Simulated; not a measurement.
# LaP (zincblende): gap against strain (epitaxial in the xy plane)

LaP (zincblende), relaxed with r2SCAN in a PAW code, then strained (epitaxial in the xy plane; changes of length per length, axes as in the cell below) with the atoms relaxed again within the symmetry that is left. Space group F-43m (No. 216), cubic; conventional cell a = 6.633 Å, 36.48 Å³ an atom. La is surrounded by 4 P at 2.87 Å; P is surrounded by 4 La at 2.87 Å. Note: simulated data, non-magnetic, for a generated structure that need not be the stable one.

```xyz
2
Lattice="0.0000 3.3164 3.3164 3.3164 0.0000 3.3164 3.3164 3.3164 0.0000" Properties=species:S:1:pos:R:3 pbc="T T T"
La    0.0000    0.0000    0.0000
P     1.6582    1.6582    1.6582
```

Gaps are the least over each mesh (HSE06 4×4×4 when unstrained) and the special points, which keep their unstrained names; stress is the change from the unstrained cell, compression positive.

| strain (%) | free normal strain (%) | gap, HSE06 (eV) | edges, HSE06 | in-plane stress, r2SCAN (GPa) | energy rise, r2SCAN (meV/atom) |
| --- | --- | --- | --- | --- | --- |
| -5.0 | +7.62 | 1.735 | X → Γ–X (0.77) | +1.44 | 13.8 |
| -0.65 | +1.16 | 2.077 | W | – | – |
| 0.0 | 0.00 | 2.107 | W | 0.00 | 0.0 |
| +2.34 | -4.81 | 1.947 | W | – | – |
| +4.16 | -9.83 | 1.880 | X → Γ–X (0.77) | +0.61 | -1.5 |

Between zero and the nearest strains the slope of the HSE06 gap against strain is +0.048 eV per percent for negative and -0.069 for positive strain; it falls either way, as happens when edge states split or other valleys take over.

The runs are scalar-relativistic, without spin-orbit coupling.

Where an edge lies off the special points, it is a point of the mesh or the k point where a search put PBE's edge or least direct gap, reused for the other functionals, whose own edges may lie a little apart.

The meshes of the hybrids are coarse, so their gaps aren't converged to the digits shown.

Wall time of the runs with 2 atoms in the input: r2SCAN single point (3 runs), 2.1 to 5.3 s each; HSE06 single point (5 runs), 22 to 47 s each. They ran on 4 threads of Arm Neoverse V1 (where recorded). Launch command of the longest: `dft run input.yaml --threads 4 --pin off --max-ram 3686MiB --backend cpu --events-out ev --progress --plain --runs-dir out`. The times give a sense of scale, and aren't a controlled comparison. Some hosts were shared, so the times are rough. The program was a development build.
